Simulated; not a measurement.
Computed with an electronic-structure code, DFT PBE, scalar-relativistic, plane waves, PAW. Settings: cutoff 420 eV, Γ-centred meshes spaced at most about 0.3 Å⁻¹, and about 0.25 Å⁻¹ or finer for metals (2π included), Gaussian smearing. No spin polarisation in the final relaxations.

All energies are static (0 K, no zero-point motion).

Compare these two cells of Hf₃Si₂, each relaxed at this level.

A.

```cif
data_structure
_symmetry_space_group_name_H-M 'P-3m1'
_symmetry_Int_Tables_number 164
_cell_length_a 4.5717
_cell_length_b 4.5717
_cell_length_c 5.5743
_cell_angle_alpha 90.000
_cell_angle_beta 90.000
_cell_angle_gamma 120.000
_cell_volume 100.90
loop_
_atom_site_label
_atom_site_type_symbol
_atom_site_symmetry_multiplicity
_atom_site_Wyckoff_symbol
_atom_site_fract_x
_atom_site_fract_y
_atom_site_fract_z
_atom_site_occupancy
Hf1 Hf 1 a 0.00000 0.00000 0.00000 1
Hf2 Hf 2 d 0.33333 0.66667 0.69366 1
Si1 Si 2 d 0.33333 0.66667 0.21170 1
```

B.

```cif
data_structure
_symmetry_space_group_name_H-M 'Pm-3m'
_symmetry_Int_Tables_number 221
_cell_length_a 4.8217
_cell_length_b 4.8217
_cell_length_c 4.8217
_cell_angle_alpha 90.000
_cell_angle_beta 90.000
_cell_angle_gamma 90.000
_cell_volume 112.10
loop_
_atom_site_label
_atom_site_type_symbol
_atom_site_symmetry_multiplicity
_atom_site_Wyckoff_symbol
_atom_site_fract_x
_atom_site_fract_y
_atom_site_fract_z
_atom_site_occupancy
Hf1 Hf 3 c 0.00000 0.50000 0.50000 1
Si1 Si 1 b 0.50000 0.50000 0.50000 1
Si2 Si 1 a 0.00000 0.00000 0.00000 1
```

Task: Which form is favoured at zero pressure, and by what margin per atom?

Result: A is lower, by 0.73 eV/atom. A has space group P-3m1 (No. 164), 20.2 Å³/atom and no gap on its mesh; B has space group Pm-3m (No. 221), 22.4 Å³/atom and no gap. Counting Si atoms around Hf (those within 1.25 times the shortest such distance or 1.15 times the sum of covalent radii; a slash parts the counts of unlike sites), A has Hf 5/6 and B has Hf 2. The denser one is the lower, and pressure would at first widen the difference. In A, Hf on a site of symmetry -3m has 6 Si at 2.89 Å and 6 Hf at 3.14 Å; Hf on a site of symmetry 3m is surrounded by 4 Si at 2.69 Å, 1 Si at 2.89 Å, 3 Hf at 3.14 Å and 3 Hf at 3.41 Å; Si has 4 Hf at 2.69 Å and 4 Hf at 2.89 Å. In B, Hf has 2 Si at 2.41 Å, 4 Si at 3.41 Å and 8 Hf at 3.41 Å; around Si on its first site lie 6 Hf at 2.41 Å; around Si on its second site lie 12 Hf at 3.41 Å. Both come from invented guesses.

These runs have no spin–orbit coupling, which can matter for Hf. Cells relaxed within their symmetry can be saddle points.

Run times: of two of the runs behind this (PBE cell relaxation; inputs of 5 atoms), the shorter took 23 s of wall time and the longer 3.9 min, on one thread of Arm Neoverse V2. Launch command: `dft run input.yaml --threads 1 --pin off --max-ram 2560MiB --backend cpu --events-out ev --progress --plain --runs-dir out`. The hosts were shared with other jobs. The program was a development build.
